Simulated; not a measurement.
Space group I4/mmm (No. 139). a = 7.988 Å, b = 7.988 Å, c = 5.513 Å, α = 90.00°, β = 90.00°, γ = 90.00°
```tsv
atom	site	symmetry	x	y	z
Si	4c	mmm.	0.0000	0.5000	0.0000
Sn	8h	m.2m	0.7018	0.7018	0.0000
Sn	2a	4/mmm	0.0000	0.0000	0.0000
```

Equation of state of this Si2Sn5 structure (not necessarily the ground state), with shape and atoms relaxed at each volume where symmetry leaves them free. It has no gap at any of these volumes. Theory: DFT PBE, scalar-relativistic, plane waves, PAW.

Cutoff 420 eV; k points 8×8×8 on the computed 7-atom cell (Γ-centred); Gaussian smearing, width 0.10 eV; no spin polarisation.

```
V (Å³/atom)  E − E(largest V) (meV/atom)  P (GPa)
     22.113                        39.94     8.97
     22.867                         4.72     6.11
     23.621                       -18.12     3.71
     24.375                       -30.67     1.69
     25.129                       -34.51    -0.02
     25.882                       -30.92    -1.47
     26.636                       -21.07    -2.69
     27.641                         0.00    -4.00
```

Task: Fit a third-order Birch–Murnaghan equation, E = E0 + (9V0B0/16)·[(x − 1)³B0' + (x − 1)²(6 − 4x)] with x = (V0/V)^(2/3), to E(V).

Result: V0 = 25.12 Å³/atom, B0 = 52 GPa, B0' = 4.6.

The cell was found from a structure generator's guess, not taken from experiment.

Of two of the runs behind this (PBE cell relaxation; inputs of 7 atoms), the shorter needed 46 s of wall time and the longer 2.8 min, on one thread of Intel Xeon Platinum 8259CL (Skylake/Cascade Lake). Launch command: `dft run input.yaml --threads 1 --pin off --max-ram 2560MiB --backend cpu --events-out ev --progress --plain --runs-dir out`. The hosts were shared with other jobs. The program was a development build.
